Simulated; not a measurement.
KCl with sulfur replacing Cl — gradients around a point defect

Defect: sulfur replacing Cl, cell charge -1, 54 atoms; a supercell of KCl (rock salt type, Fm-3m) built from a structure deposited in the COD, with the ions relaxed around the defect (PBE).

Space group Fm-3m (No. 225); a = 18.8788 Å.

| site | Wyckoff | site symmetry | x | y | z |
| --- | --- | --- | --- | --- | --- |
| K1 | 32f | .3m | 0.3343 | 0.8343 | 0.8343 |
| K2 | 24e | 4m.m | 0.5000 | 0.0000 | 0.8400 |
| K6 | 48h | m.m2 | 0.8337 | 0.1663 | 0.0000 |
| K27 | 4a | m-3m | 0.0000 | 0.5000 | 0.5000 |
| S | 4b | m-3m | 0.5000 | 0.0000 | 0.0000 |
| Cl29 | 48i | m.m2 | 0.6694 | 0.1694 | 0.0000 |
| Cl32 | 32f | .3m | 0.8332 | 0.1668 | 0.1668 |
| Cl42 | 24e | 4m.m | 0.0000 | 0.5000 | 0.3334 |

One atom of each set is listed; the run and its k-mesh use a cell of 54 atoms with edges of 13.35, 13.35, 13.35 Å.

Level of theory: DFT, r2SCAN, plane waves and PAW, scalar-relativistic, 500 eV cutoff, Γ-centred 2×2×2 k-points, Fermi–Dirac smearing 0.01 eV, cell charge -1.

V_zz is the principal component of the electric field gradient with the largest magnitude, η = (V_xx − V_yy)/V_zz and C_Q = eQV_zz/h.

Moments used: Q(33S) = -69.40 mb; Q(39K) = 60.30 mb; Q(35Cl) = -81.12 mb.

(1) List the sites by distance from the defect with their parameters.

## Answers

(1) The run is not spin-polarised.

```json
{"site": "S", "atoms alike": "1", "distance (Å)": "0.00", "to the next image (Å)": "13.35", "V_zz (10²¹ V/m²)": "0.00", "η": "–", "C_Q (MHz)": "0"}
{"site": "K2", "atoms alike": "6", "distance (Å)": "3.02", "to the next image (Å)": "11.41", "V_zz (10²¹ V/m²)": "-1.97", "η": "0.00", "C_Q (MHz)": "-2.87"}
{"site": "Cl29", "atoms alike": "12", "distance (Å)": "4.52", "to the next image (Å)": "8.83", "V_zz (10²¹ V/m²)": "-0.56", "η": "0.38", "C_Q (MHz)": "1.10"}
{"site": "K1", "atoms alike": "8", "distance (Å)": "5.42", "to the next image (Å)": "9.46", "V_zz (10²¹ V/m²)": "0.11", "η": "0.00", "C_Q (MHz)": "0.161"}
{"site": "Cl42", "atoms alike": "6", "distance (Å)": "6.30", "to the next image (Å)": "9.95", "V_zz (10²¹ V/m²)": "-0.035", "η": "0.00", "C_Q (MHz)": "0.069"}
{"site": "K6", "atoms alike": "12", "distance (Å)": "7.04", "to the next image (Å)": "7.04", "V_zz (10²¹ V/m²)": "0.28", "η": "0.46", "C_Q (MHz)": "0.406"}
{"site": "Cl32", "atoms alike": "8", "distance (Å)": "7.71", "to the next image (Å)": "7.71", "V_zz (10²¹ V/m²)": "0.13", "η": "0.00", "C_Q (MHz)": "-0.255"}
{"site": "K27", "atoms alike": "1", "distance (Å)": "9.44", "to the next image (Å)": "9.44", "V_zz (10²¹ V/m²)": "0.00", "η": "–", "C_Q (MHz)": "0"}
```

In the pure host every site is cubic and has no gradient, so all of these come from the defect and its images; values under about 0.05 can also be noise of the relaxation.

The impurity has 6 K at 3.02 Å.

The defect repeats with the cell of 54 atoms, so it feels its images. K6, Cl32 and K27 lie about as near to a second image as to the first, so V_zz and η there (zeros too) aren't those beside a lone defect. The relaxation keeps the site symmetry m-3m of the start, so the impurity can't leave its site; a start off the site could end lower. A uniform background compensates the cell's charge.

Cost: the run behind this (54 atoms in its input) took 91 s of wall time on 4 threads of Arm Neoverse V2, with a peak memory of 6.3 GiB. The command was `dft run input.yaml --threads 4 --pin off --max-ram 8192MiB --backend cpu --events-out ev --progress --plain --runs-dir out`. The machine was shared, so the time is rough. The program was a development build.
